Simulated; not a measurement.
## Relaxing zinc (simple cubic)

These are results of DFT, BLYP, plane waves (420 eV) with PAW, scalar-relativistic, not measurements. The PAW files were generated under PBE, with cores re-solved for the functional.

k-point mesh 12×12×12, Fermi-Dirac smearing 0.1 eV, no spin polarisation. Cell and atoms relax.

Starting structure:

```yaml
crystal:
  lattice:
    - [2.5420818099, 0.0, 0.0]
    - [0.0, 2.5420818099, 0.0]
    - [0.0, 0.0, 2.5420818099]
  atoms:
    - { symbol: Zn, position: [0.0, 0.0, 0.0] }
hamiltonian:
  xc: blyp
  pseudopotentials:
    kind: paw
    paw:
      Zn: "pseudopotentials/Zn.paw"
basis:
  ecutwfc: 420
  fft_grid_basis: typed
kpoints:
  mp_grid: { grid: [12, 12, 12], shift: [0, 0, 0] }
magnetization:
  spin_polarized: false
scf:
  occupations: { method: fermi_dirac, width: 0.1 }
relax:
  max_steps: 60
  f_tol: 0.01
  cell: {}
```

Q: The pressure at the start is 11.3 GPa. By how much does the volume change?

A: From 16.43 to 20.29 Å³ per atom, 23.5 %. The final cell has a = 2.728 Å.

Q: How much energy does the relaxation gain?

A: 107.8 meV per atom.

Timing: the BLYP relaxation behind this needed 2.4 s on 2 threads of Intel Xeon 6975P-C (Granite Rapids). The host was shared, so the time is rough. The program was a development build.
